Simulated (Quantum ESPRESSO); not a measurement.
PdS, 2 atoms in the cell. Symmetry: P4mm, No. 99, tetragonal system. The conventional cell has a = 3.202 Å, b = 3.202 Å, c = 4.078 Å, α = 90.00°, β = 90.00°, γ = 90.00°. Around Pd (site symmetry 4mm) lie 4 S at 2.39 Å. S (site symmetry 4mm) has 4 Pd at 2.39 Å as nearest neighbours. The cell was built by a generator and needn't be a form met in nature.

- Program: Quantum ESPRESSO 7.5
- Task: single point
- Functional: PBE
- Potentials or basis: SG15 PBE 1.2
- Cutoff: 952 eV
- Density cutoff: 3810 eV
- k mesh: 4 × 4 × 4
- Occupations: fermi-dirac, width 0.05 eV
- Spin: no spin polarisation
- Mixing beta: 0.5
- Most SCF iterations: 120
- SCF threshold: 4e-10 Ry

Potentials or basis: SG15 PBE 1.2.

Command:

```bash
$ OMP_NUM_THREADS=1 mpirun -n 2 pw.x -nk 2 -in pw.in > pw.out
```

Hardware: 2 MPI ranks on Arm Neoverse V1, with other jobs on the host.

**Question.** How long does it take, and how much memory?

**Answer.** It took 8.8 s on 2 MPI ranks on Arm Neoverse V1, with other jobs on the host, peak memory 0.14 GiB a rank. Counts: scf iterations 9, k pools 2, bands 19, k points 18, g dense 22317.
